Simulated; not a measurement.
Computed with an electronic-structure code, DFT PBE, scalar-relativistic, plane waves, PAW. All cells share a 420 eV cutoff and Γ-centred k meshes spaced at most about 0.3 Å⁻¹ (about 0.25 or finer for metals, 2π included). Spin is collinear in cells that carry moments; the others ran without spin or lost their moments.

These are static total energies at zero pressure.

Two relaxed structures of Sr₃NbO₂:

A. (parallel moments up to 2.4 μB)

```
CELL_PARAMETERS angstrom
6.93392 0.00000 0.00000
-3.46696 6.00495 0.00000
0.00000 0.00000 3.26082
ATOMIC_POSITIONS crystal
Sr 0.50000 0.00000 0.00000
Sr 0.00000 0.50000 0.00000
Sr 0.50000 0.50000 0.00000
Nb 0.00000 0.00000 0.50000
O 0.33333 0.66667 0.50000
O 0.66667 0.33333 0.50000
```

B. (no moments)

```
CELL_PARAMETERS angstrom
3.12942 0.00000 0.00000
0.00000 3.12942 0.00000
0.00000 0.00000 11.92880
ATOMIC_POSITIONS crystal
Sr 0.50000 0.50000 0.23969
Sr 0.50000 0.50000 0.50000
Sr 0.50000 0.50000 0.76031
Nb 0.00000 0.00000 0.00000
O 0.00000 0.00000 0.36877
O 0.00000 0.00000 0.63123
```

Task: Which form is favoured at zero pressure, and by what margin per atom?

Result: They are level within the accuracy (5 meV/atom apart, with A the lower in these runs). A has space group P6/mmm (No. 191), 22.6 Å³/atom and no gap on its mesh; B has space group P4/mmm (No. 123), 19.5 Å³/atom and no gap. Counting O atoms around Nb and Sr (those within 1.25 times the shortest such distance or 1.15 times the sum of covalent radii, 1.27 where that leaves under three; a plus sign parts nearer from farther groups; the shortest distance is added where it exceeds 1.18 times the sum of covalent radii; a slash parts the counts of unlike sites), A has Sr 4, Nb 6 from 4.0 Å and B has Sr 4/8, Nb 2+8 from 4.4 Å. Their magnetic states differ too, which can make part of the margin. In A, Sr is surrounded by 4 O at 2.58 Å, 2 Sr at 3.26 Å, 4 Sr at 3.47 Å and 4 Nb at 3.83 Å; around Nb lie 2 Nb at 3.26 Å and 12 Sr at 3.83 Å; O has 6 Sr at 2.58 Å. In B, around Sr on a site of symmetry 4mm lie 4 O at 2.70 Å, 5 Sr at 3.11–3.13 Å and 4 Nb at 3.62 Å; Nb is surrounded by 4 Nb at 3.13 Å and 8 Sr at 3.62 Å; O is surrounded by 8 Sr at 2.70–2.71 Å and 5 O at 3.13 Å; 1 more site not described. Both come from invented guesses.

The k mesh leaves some 4 meV/atom of noise in the energy of each metallic cell. In P4/mmm an odd number of electrons in the primitive cell allows no gap without spin; a larger cell or a magnetic state could open one. A magnetic state wasn't ruled out in cells without spin, among them P4/mmm. Another magnetic order may lie lower. Cells relaxed within their symmetry can be saddle points.
